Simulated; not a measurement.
Input and command of a plane-wave DFT calculation:

```yaml
crystal:
  lattice:
    - [4.9363744645, 0.0, 0.0]
    - [0.0, 4.9363744645, 0.0]
    - [0.0, 0.0, 4.9363744645]
  atoms:
    - { symbol: Ga, position: [0.5, 0.0, 0.0] }
    - { symbol: Ga, position: [0.0, 0.5, 0.0] }
    - { symbol: Ga, position: [0.0, 0.0, 0.5] }
    - { symbol: I, position: [0.0, 0.0, 0.0] }
basis:
  ecutwfc: 420
kpoints:
  mp_grid: { grid: [4, 4, 4] }
hamiltonian:
  xc: pbe
scf:
  occupations: { method: gaussian, width: 0.1 }
  lower_state_search: "off"
output:
  forces: true
  stress: true
  eigenvalues: true
relax:
  adjacent_minimum: "off"
  f_tol: 0.04
  max_steps: 70
  cell: { stress_tol: 0.4 }
```

```bash
dft run input.yaml --threads 1 --pin off --max-ram 2560MiB --backend cpu --events-out ev --progress --plain --runs-dir out
```

Processor: Arm Neoverse V2, 1 thread, on a host shared with other jobs.

Task: How long does it run, and how much memory does it take?

Result: About 44 s on 1 thread of Arm Neoverse V2, on a shared host, peak memory 0.47 GiB. It solves 34 bands at 10 k points (the mesh reduced by the symmetry that the task leaves, which can be less than the crystal's) with about 4625 plane waves (on the last cell), in 83 SCF iterations over 11 ionic steps.
